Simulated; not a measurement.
## CsCl, a known structure type with other elements, at an estimated volume

```
Cs Cl
1.0
     4.23521    0.00000    0.00000
     0.00000    4.23521    0.00000
     0.00000    0.00000    4.23521
Cs Cl
1 1
Cartesian
  0.0000 0.0000 0.0000
  2.1176 2.1176 2.1176
```

Method: PBE, no spin polarisation; PAW, plane waves to 420 eV, 6×6×6 Γ-centred mesh, fermi-dirac occupations (width 0.1 eV), atoms fixed.

Problem. What is the formation energy?

Solution. -1.96 eV an atom against the elements' usual phases (free molecules for gases, crystals otherwise, with no correction for O₂ or N₂), so it is bound against them; other compounds may still compete. Relaxing would lower it.

Problem. How is the charge shared?

Solution. Bader charges in e: Cs +0.85, Cl -0.85. In the mean Cs gives up most and Cl takes most.

Problem. Is the cell too large or too small?

Solution. The pressure is -0.3 GPa (compression positive), so with the atoms held at these fractions the cell is close to zero pressure.

Problem. What is the band gap?

Solution. The gap is 4.92 eV, direct at the points sampled.

Problem. Describe some of the short contacts.

Solution. Cs–Cl at 3.67 Å: least valence density 0.06 e/Å³ and ELF 0.04 there, a closed-shell (ionic or weak) contact. Cs–Cs at 4.24 Å: least valence density 0.02 e/Å³ and ELF 0.01 there, so no covalent bond. Cl–Cl at 4.24 Å: least valence density 0.02 e/Å³ and ELF 0.02 there, so no covalent bond. These are pseudo-fields; inside the PAW spheres they differ from the all-electron ones.

Time and hardware: the run behind this (2 atoms in its input, 3 SCF iterations) took 10 s of wall time on one thread (processor not recorded). The command was `dft run input.yaml --threads 1 --pin off --max-ram 2560MiB --backend cpu --events-out ev --progress --plain --runs-dir out`. The program was a development build.
